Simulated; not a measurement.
# Ru2C: from a trial structure to a relaxed crystal

Level of theory: DFT PBE, scalar-relativistic, plane waves, PAW. Cutoff 420 eV, Γ-centred k mesh, Gaussian smearing, no spin polarisation in the final step.

The start puts Ru2C on the sites of a reported ZrH2 cell (I4/mmm, No. 139), with C in place of Zr, Ru in place of H, at a guessed volume.

```xyz
3
Lattice="-1.8600 1.8600 2.3509 1.8600 -1.8600 2.3509 1.8600 1.8600 -2.3509" Properties=species:S:1:pos:R:3 pbc="T T T"
Ru    0.0000    1.8600    1.1755
Ru    1.8600    0.0000    1.1755
C     0.0000    0.0000    0.0000
```

Steps on the 6×6×6 mesh (3 atoms). 6 of 8 steps are shown, and the free energy counts from the last. Trial steps that were taken back and renewals of the plane-wave basis can be among the rows.

```csv
step,ΔF (meV/atom),V (Å³/atom),P (GPa)
1,230.3,10.84,33.12
2,59.4,11.47,8.00
3,4.8,11.62,1.74
4,2.8,11.66,0.61
6,0.0,11.68,0.33
8,0.0,11.70,0.01
```

A final relaxation ran on a 16×16×16 mesh. The relaxed crystal, Fm-3m (No. 225):

```cif
data_structure
_symmetry_space_group_name_H-M 'Fm-3m'
_symmetry_Int_Tables_number 225
_cell_length_a 5.1969
_cell_length_b 5.1969
_cell_length_c 5.1969
_cell_angle_alpha 90.000
_cell_angle_beta 90.000
_cell_angle_gamma 90.000
_cell_volume 140.35
loop_
_atom_site_label
_atom_site_type_symbol
_atom_site_symmetry_multiplicity
_atom_site_Wyckoff_symbol
_atom_site_fract_x
_atom_site_fract_y
_atom_site_fract_z
_atom_site_occupancy
Ru1 Ru 8 c 0.25000 0.75000 0.75000 1
C1 C 4 a 0.00000 0.00000 0.00000 1
```

```
Volume per atom          : 11.70 Å³
Density                  : 10.13 g/cm³
Energy over the elements : 0.82 eV/atom
Gap on the 16×16×16 mesh : 0 eV (a metal)
```

The zero of energy is the elements' standard structures at the same level; no fitted shifts are applied.

The final run used a 16×16×16 mesh on its 3-atom cell and 0.10 eV smearing. For metals, differences of a few meV/atom aren't resolved.

A structure relaxed within its symmetry needn't be a true minimum.

Cost: 3 runs of about 0.45 core-minutes in all, on Arm Neoverse V1 (shared hosts).